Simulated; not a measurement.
input.yaml

```yaml
crystal:
  lattice:
    - [0.0, 2.8108948534, 2.8108948534]
    - [2.8108948534, 0.0, 2.8108948534]
    - [2.8108948534, 2.8108948534, 0.0]
  atoms:
    - { symbol: Ca, position: [0.0, 0.0, 0.0] }
hamiltonian:
  xc: rpbe
  pseudopotentials:
    kind: paw_fr
    paw:
      Ca: "pseudopotentials/Ca.paw"
basis:
  ecutwfc: 420
  fft_grid_basis: typed
kpoints:
  mp_grid: { grid: [10, 10, 10], shift: [0, 0, 0] }
magnetization:
  noncollinear: true
  spin_orbit: true
scf:
  occupations: { method: fermi_dirac, width: 0.1 }
```

Terminal output

```
Engine: dft, x86_64-unknown-linux-gnu
Pseudopotentials: kind: paw_fr
Pseudopotential: Ca, paw_fr, valence charge 10, recommended cutoff 420 eV (normal) 
Functional definition: RPBE
  parameter kappa = 0.804
  parameter beta = 0.06672455060314922
  exchange = rpbe_x(kappa = kappa, mu = beta*pi^2/3)
  correlation = pbe_c(beta = beta)
non-collinear run that drives no moment, with spin-orbit: no starting moment large enough to seed its density (crystal.atoms[].spin), no starting occupations that ask for one, no magnetisation constraint and no magnetic field, so the semilocal B_xc is pinned to zero
Crystal: 1 atoms, lattice volume = 44.418 Å³
Basis set: ecut = 420 eV, 893 PW (Γ)
Bands: 18, of which v1, the nominal top of the filled ones, is band 10 counted from 1 (9 counted from 0)
Symmetry: 48 space group operations + 48 with time reversal
Magnetic group: BNS 225.117 (UNI 1619), of the structure as read, at distance tolerance 3.5e-5 Å
k-points: 47 of 1000
Projection manifold: j_resolved (fully-relativistic pseudo-atomic orbitals)
Non-local potential: Ca, projectors of the file, l = 0: 3, l = 1: 4, l = 2: 4
PAW form: soft (Blöchl's): semilocal exchange-correlation on the pseudo side does not see the compensation charge
PAW frozen core: Ca, regenerated for the run's functional, and the local potential with it (the file was generated under x = pbe(κ = 0.804, μ = 0.2195149727645171), c = pbe(β = 0.06672455060314922))
PAW one-centre angular grid: Ca, 110 points (default); XC on 64 Gauss nodes
Initial density: superposition of atomic densities (chi_scale 0.1, normalization cell)
Initial wavefunctions: pseudopotential atomic-orbital guess
Functional: x = rpbe, c = pbe(β = 0.06672455060314922)
SCF iter   1: F=—  HF=-1821.260715 eV  |F-HF|=—  |Δ(HF+E_count)|=         —  Δρ=8.19e-3  dr2=2.40e-2  dr2_m=0.00e0 (ungated)  ethr=3.10e-3  |M|=0.00e0 ∫|m|=0.00e0 μB  |m|>n=0.0e0 m-floor=0.0e0 τ_xc=0.0e0  β_m=0.30  ⟨swp⟩=6.9  Hψ=2593  notcnv=0
SCF iter   2: F=—  HF=-1821.264908 eV  |F-HF|=—  |Δ(HF+E_count)|=   4.19e-3  Δρ=6.33e-3  dr2=1.50e-2  dr2_m=0.00e0 (ungated)  ethr=2.40e-4  |M|=0.00e0 ∫|m|=0.00e0 μB  |m|>n=0.0e0 m-floor=0.0e0 τ_xc=0.0e0  β_m=0.65  ⟨swp⟩=1.1  Hψ=619  notcnv=0
SCF iter   3: F=—  HF=-1821.273196 eV  |F-HF|=—  |Δ(HF+E_count)|=   8.29e-3  Δρ=7.30e-4  dr2=3.64e-4  dr2_m=0.00e0 (ungated)  ethr=1.50e-4  |M|=0.00e0 ∫|m|=0.00e0 μB  |m|>n=0.0e0 m-floor=0.0e0 τ_xc=0.0e0  β_m=0.74  ⟨swp⟩=2.0  Hψ=662  notcnv=0
SCF iter   4: F=—  HF=-1821.273292 eV  |F-HF|=—  |Δ(HF+E_count)|=   9.58e-5  Δρ=1.26e-4  dr2=2.29e-6  dr2_m=0.00e0 (ungated)  ethr=3.64e-6  |M|=0.00e0 ∫|m|=0.00e0 μB  |m|>n=0.0e0 m-floor=0.0e0 τ_xc=0.0e0  β_m=0.80  ⟨swp⟩=2.0  Hψ=469  notcnv=0
SCF iter   5: F=—  HF=-1821.273294 eV  |F-HF|=—  |Δ(HF+E_count)|=   1.98e-6  Δρ=1.93e-5  dr2=1.26e-7  dr2_m=0.00e0 (ungated)  ethr=2.29e-8  |M|=0.00e0 ∫|m|=0.00e0 μB  |m|>n=0.0e0 m-floor=0.0e0 τ_xc=0.0e0  β_m=0.85  ⟨swp⟩=2.0  Hψ=624  notcnv=0
SCF iter   6: F=-1821.273294 eV  HF=-1821.273294 eV  |F-HF|=1.69e-9  |Δ(HF+E_count)|=   4.34e-8  Δρ=2.27e-6  dr2=4.43e-9  dr2_m=0.00e0 (ungated)  ethr=1.00e-9  |M|=0.00e0 ∫|m|=0.00e0 μB  |m|>n=0.0e0 m-floor=0.0e0 τ_xc=0.0e0  ⟨swp⟩=2.0  Hψ=853  notcnv=0
SCF 1 converged in 6 iterations: F = -1821.273294 eV  dr2 = 4.43e-9
SCF converged after 6 iterations
Magnetization: |M| = 0.0000 μB,  M = (+0.0000, +0.0000, +0.0000) μB
Absolute magnetization: 0.0000 μB (∫|m|)
  site 0: m = (+0.0000, +0.0000, +0.0000) μB, |m| = 0.0000 μB  (R = 1.64 Å)
Free energy (F): -1821.273294 eV
Harris-Foulkes:  -1821.273294 eV  (|F-HF|=1.69e-9)
Internal energy: -1821.233898 eV  (E = F + TS)
E sigma→0 (E₀):  -1821.253596 eV
Entropy (-TS):   -0.039396 eV (-39.396 meV/atom)
Fermi energy:    4.708215 eV
--- Per-component energies (eV) ---
  E_band       = -179.171362
  E_kinetic    = 275.283938
  E_local      = -863.168682  (includes V_loc(G=0)·N_el)
  E_nonlocal   = 62.498617
  E_hartree    = 289.722558
  E_xc         = -136.378284
  E_vxc        = -169.359345  (∫ρ·V_xc dr)
  E_paw        = -861.957749  (= ΣΔE_a)
  E_vpaw       = -63.869277  (= ΣTr[D̂ρ^β])
  E_aug_tail   = -0.000007  (compensation charges beyond the density's cutoff)
  E_ewald      = -587.183014
  E_core_change = -0.051276  (= ΣΔE_core)
  E_smearing   = -0.039396  (= −TS)
  E_closure    = -0.000000  (closes the sum)
  Σ components = -1821.273294   (vs F -1821.273294, Δ=0.00e0)
```

Run time: the run behind this took 4.1 s of wall time on one thread (processor not recorded). The program was a development build.
